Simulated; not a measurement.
Computed with DFT PBE, scalar-relativistic, plane waves, PAW, and for the lanthanide a 4f-in-core norm-conserving potential. All cells share a 690 eV cutoff and Γ-centred k meshes spaced at most about 0.3 Å⁻¹ (about 0.25 or finer for metals, 2π included). No spin polarisation in the final relaxations.

All energies are static (0 K, no zero-point motion).

Compare these two cells of SmSb, each relaxed at this level.

A.

```yaml
crystal:
  lattice:
    - [0.00000, 3.15201, 3.15201]
    - [3.15201, 0.00000, 3.15201]
    - [3.15201, 3.15201, 0.00000]
  atoms:
    - { symbol: Sm, position: [0.50000, 0.50000, 0.50000] }
    - { symbol: Sb, position: [0.00000, 0.00000, 0.00000] }
```

B.

```yaml
crystal:
  lattice:
    - [3.85156, 0.00000, 0.00000]
    - [0.00000, 3.85156, 0.00000]
    - [0.00000, 0.00000, 3.85156]
  atoms:
    - { symbol: Sm, position: [0.50000, 0.50000, 0.50000] }
    - { symbol: Sb, position: [0.00000, 0.00000, 0.00000] }
```

Question: Which form is favoured at zero pressure, and by what margin per atom?

Answer: A is lower, by 0.33 eV/atom. A has the rock salt type, space group Fm-3m (No. 225), 31.3 Å³/atom and no gap on its mesh; B has the caesium chloride type, space group Pm-3m (No. 221), 28.6 Å³/atom and no gap. Counting Sb atoms around Sm (those within 1.25 times the shortest such distance or 1.15 times the sum of covalent radii, 1.27 where that leaves under three), A has Sm 6 and B has Sm 8. The lower one is the more open, so pressure narrows the difference. Both come from invented guesses. The part of the Crystallography Open Database at hand lists SmSb in space group No. 225; sharing a group (Fm-3m) doesn't make a cell the listed structure.

Spin–orbit coupling, which can matter for Sb, is left out. Cells relaxed within their symmetry can be saddle points.

The lanthanide is trivalent by construction, without f bands, f moments or other valences.

Of two of the runs behind this (PBE cell relaxation; inputs of 2 atoms), the shorter took 41 s of wall time and the longer 56 s, on one thread of Arm Neoverse V1. Launch command: `dft run input.yaml --threads 1 --pin off --max-ram 2560MiB --backend cpu --events-out ev --progress --plain --runs-dir out`. The hosts were shared, so the times are rough. The program was a development build.
